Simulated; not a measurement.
## Relaxing iron (omega (AlB2-type))

Theory: DFT, PBE, plane waves (420 eV) with PAW, scalar-relativistic.

k-point mesh 9×9×13, Fermi-Dirac smearing 0.05 eV, starting moments 2.50 ×3 μB. Cell and atoms relax.

Starting structure:

```yaml
crystal:
  lattice:
    - [4.052459318, 0.0, 0.0]
    - [-2.026229659, 3.5095327172, 0.0]
    - [0.0, 0.0, 2.4841575619]
  atoms:
    - { symbol: Fe, position: [0.0, 0.0, 0.0], spin: 2.5 }
    - { symbol: Fe, position: [0.3333333333, 0.6666666667, 0.5], spin: 2.5 }
    - { symbol: Fe, position: [0.6666666667, 0.3333333333, 0.5], spin: 2.5 }
hamiltonian:
  xc: pbe
  pseudopotentials:
    kind: paw
    paw:
      Fe: "pseudopotentials/Fe.paw"
basis:
  ecutwfc: 420
  fft_grid_basis: typed
kpoints:
  mp_grid: { grid: [9, 9, 13], shift: [0, 0, 0] }
magnetization:
  spin_polarized: true
scf:
  occupations: { method: fermi_dirac, width: 0.05 }
relax:
  max_steps: 60
  f_tol: 0.01
  cell: {}
```

Question: The pressure at the start is 3.4 GPa. By how much does the volume change?

Answer: From 11.78 to 12.00 Å³ per atom, 1.9 %. The final cell has a = 4.180 Å, c = 2.379 Å (c/a = 0.569).

Question: How much energy does the relaxation gain?

Answer: 49.2 meV per atom.

Path of the relaxation (the plane waves are chosen anew near the end, which can shift the energy a little):

```tsv
step	E − E(final) (meV/atom)	V (Å³/atom)	P (GPa)	max force (eV/Å)
0	49.23	11.777	3.35	0.000
1	10.94	11.876	1.77	0.000
2	0.75	11.963	0.30	0.000
3	0.30	11.999	-0.09	0.000
4	0.29	11.992	0.00	0.000
5	0.00	11.992	0.08	0.000
6	0.00	11.999	0.00	0.000
7	0.00	11.999	0.00	0.000
```

Question: Which magnetic state does it end in?

Answer: ferromagnetic, net 2.48 μB per atom; moments 2.60, 2.44 ×2 μB.

Run time: the PBE relaxation behind this (3 atoms in its input) took 2.7 min of wall time on one thread of Intel Xeon Platinum 8259CL (Skylake/Cascade Lake). The command was `dft run input.yaml --threads 1 --pin off --max-ram 3584MiB --backend cpu --events-out ev --progress --plain --runs-dir out`. The host was shared with other jobs. The program was a development build.
